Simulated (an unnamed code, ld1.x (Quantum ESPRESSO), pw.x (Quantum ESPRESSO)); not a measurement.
From atom to crystal: PAW potential for Rh

ld1.x (Quantum ESPRESSO) 7.5 input, shortened:

```
&input
   title='Rh', zed=45., rel=1, dft='PBE', iswitch=3,
   config='[Kr] 4d8 5s1 5p0'
 /
 &inputp
   pseudotype=3, lpaw=.true., tm=.true., lloc=-1, rcloc=1.45,
   nlcc=.false.,
   which_augfun='BESSEL', rmatch_augfun=1.05
 /
6
4S  1  0   2.00   0.00  1.35  1.80  0.0
5S  2  0   1.00   0.00  1.35  1.80  0.0
4P  2  1   6.00   0.00  1.45  1.85  0.0
5P  3  1   0.00   0.00  1.45  1.85  0.0
4D  3  2   8.00   0.00  1.60  2.20  0.0
4D  3  2   0.00  -0.15  1.60  2.20  0.0
 &test
   configts(1)='4s2 4p6 4d8 5s1 5p0'
 /
```

Atomic tests: configuration tests: 1 of 7 tests not solved or not reliable; lowest eigenvalue of the overlap operator: -0.28 (p channel); it is negative, so in a basis up to 400 Ry S is not positive definite.

Crystal test: bcc Rh in pw.x 7.5, no spin, 15³ k-points, Fermi–Dirac smearing 0.01 Ry, cutoffs 50/400 Ry. The lattice is a test structure that the element need not adopt, and mesh and smearing are coarse.

pw.x input:

```
&control
  calculation='scf', prefix='x', pseudo_dir='./', outdir='./tmp', tstress=.true., disk_io='none'
/
&system
  ibrav=0, nat=1, ntyp=1, ecutwfc=50, ecutrho=400, nbnd=17,
  occupations='smearing', smearing='fd', degauss=0.01
/
&electrons
  conv_thr=1e-09, mixing_beta=0.4, electron_maxstep=70
/
ATOMIC_SPECIES
Rh 1.0 Rh.UPF
CELL_PARAMETERS angstrom
  -1.53742867 1.53742867 1.53742867
  1.53742867 -1.53742867 1.53742867
  1.53742867 1.53742867 -1.53742867
ATOMIC_POSITIONS crystal
Rh 0.0000 0.0000 0.0000
K_POINTS automatic
15 15 15 0 0 0
```

```bash
pw.x < Rh.scf.in > Rh.scf.out
```

Q: How does the run end?

A: Failed (cdiaghg: S matrix not positive definite). The atomic test gives a lowest overlap eigenvalue of -0.28 in the p channel. The ghost test of this file was not conclusive. Its overlap operator is not positive definite. Atomic configuration tests: 1 of 7 tests not solved or not reliable. The log shows:

```
Message from routine setup:
     using ibrav=0 with symmetry is DISCOURAGED, use correct ibrav instead
     lattice parameter (alat)  =       5.0322  a.u.
     unit-cell volume          =      98.0938 (a.u.)^3
     number of electrons       =        17.00
     number of Kohn-Sham states=           17
     kinetic-energy cutoff     =      50.0000  Ry
     charge density cutoff     =     400.0000  Ry
     scf convergence threshold =      1.0E-09
     Exchange-correlation= SLA  PW   PBX  PBC
     number of k points=   120  Fermi-Dirac smearing, width (Ry)=  0.0100
     iteration #  1     ecut=    50.00 Ry     beta= 0.40
     Error in routine cdiaghg (53):
     S matrix not positive definite
```
